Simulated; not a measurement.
# AlP: a single-point run

The task is a single-point run on AlP. The structure is shown as the input types it. The cell is built on a prototype (NiAs type) and needn't be the phase found in nature.

Computed with an electronic-structure code (density functional or hybrid calculation with the settings of its input, plane waves (as first typed), unless a step's input says otherwise).

1 further run of the same task is left out (for a known fault of the program).

### 1 The structure to begin with

Symmetry: P6_3/mmc, No. 194, hexagonal system. Conventional cell: a = 3.599 Å, b = 3.599 Å, c = 5.701 Å, α = 90.00°, β = 90.00°, γ = 120.00°. Around Al (site symmetry -3m) lie 6 P at 2.52 Å and 2 Al at 2.85 Å. P (site symmetry -6m2) has 6 Al at 2.52 Å as nearest neighbours.

Structure file:

```cif
data_structure
_symmetry_space_group_name_H-M 'P6_3/mmc'
_symmetry_Int_Tables_number 194
_cell_length_a 3.5986
_cell_length_b 3.5986
_cell_length_c 5.7012
_cell_angle_alpha 90.000
_cell_angle_beta 90.000
_cell_angle_gamma 120.000
_cell_volume 63.94
loop_
_atom_site_label
_atom_site_type_symbol
_atom_site_symmetry_multiplicity
_atom_site_Wyckoff_symbol
_atom_site_fract_x
_atom_site_fract_y
_atom_site_fract_z
_atom_site_occupancy
Al1 Al 2 a 0.00000 0.00000 0.00000 1
P1 P 2 c 0.33333 0.66667 0.25000 1
```

### 2 Input and run

The input, input.yaml:

```yaml
crystal:
  lattice:
    - [3.5985835822, 0.0, 0.0]
    - [-1.7992917911, 3.1164647999, 0.0]
    - [0.0, 0.0, 5.7012315952]
  atoms:
    - { symbol: Al, position: [0.0, 0.0, 0.0] }
    - { symbol: Al, position: [0.0, 0.0, 0.5] }
    - { symbol: P, position: [0.3333333333, 0.6666666667, 0.25] }
    - { symbol: P, position: [0.6666666667, 0.3333333333, 0.75] }
kpoints:
  mp_grid: { grid: [6, 6, 4] }
hamiltonian:
  xc: pbesol
scf:
  occupations: { method: fermi_dirac, width: 0.02 }
  n_extra_bands: 5
  max_iter: 90
output:
  forces: true
  stress: true
  eigenvalues: true
basis:
  ecutrho_ratio: 2
```

Command:

```bash
$ dft run input.yaml --threads 4 --pin off --max-ram 3686MiB --backend cpu --events-out ev --progress --plain --runs-dir out
```

What happens when this is run?

The run converged and reported no error, with warnings (cutoff below recommended). Its log warns: «basis.ecutrho_ratio = 2 (ecutrho = 840 eV) is below the records' recommended 1680 eV»

In the input, basis.ecutrho_ratio is 2. The density grid can't hold the products of the orbitals.

Run again and compare: delete basis.ecutrho_ratio (the default then holds).

Cost: of two timed runs behind this (inputs of 4 atoms), the shorter took 1.2 s of wall time and the longer 1.3 s, on 4 threads of Arm Neoverse N1. Of these: PBEsol single point, 1.2 s. The hosts were shared, and the program was a development build.
